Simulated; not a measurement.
## Notes on MnBr2

```xyz
3
Lattice="3.8396 0.0042 0.0031 -1.9161 3.3209 -0.0146 0.0050 -0.0245 6.2103" Properties=species:S:1:pos:R:3 pbc="T T T"
Mn   -1.7164    3.2380    6.0541
Br    0.0681    2.2399    1.4064
Br    1.4223    0.8462    4.8176
```

Method: PBE, with U_eff = 2.61 eV on Mn d (all-electron-ortho-atomic projectors), spin-orbit coupling; PAW, plane waves to 420 eV, 5×5×3 (shifted by 0, 0.5, 0 steps) mesh, fermi-dirac occupations (width 0.1 eV), atoms fixed.

Magnetic state (reached from a saved solution, and it need not be the lowest): Mn1 along (0.06, -0.80, -0.60), Br3 along (0.06, -0.80, -0.60).

(1) Metal or insulator? Give the gap.

(2) How is the charge shared?

(3) What does the stress say?

(4) Give the spin moments.

Origin: a strained cell with displaced atoms, so it need not be a known compound. Caveats: an odd or shifted mesh can miss the band edges, so this level's true gap may be smaller; atoms or cell far from equilibrium; the SCF threshold is loose for a stress.

Answers

(1) The gap on the k mesh is 2.36 eV; the mesh may miss the band edges, so the true gap of this level can be smaller.

(2) Bader charges in e: Mn +1.17, Br -0.63 to -0.54. In the mean Mn gives up most and Br takes most.

(3) The pressure is 16.3 GPa (compression positive), so with the atoms held at these fractions the cell would first expand; the forces are large, so a full relaxation may end otherwise. The principal stresses 3.3, 4.9, 40.7 GPa differ, so its shape would change too.

(4) Mn1 4.47, Br3 0.32 μB of spin moment in Bader basins; net size 5.00 μB a cell.

The run behind this (3 atoms in its input) took 58 s of wall time on 2 threads (processor not recorded). The program was a development build.
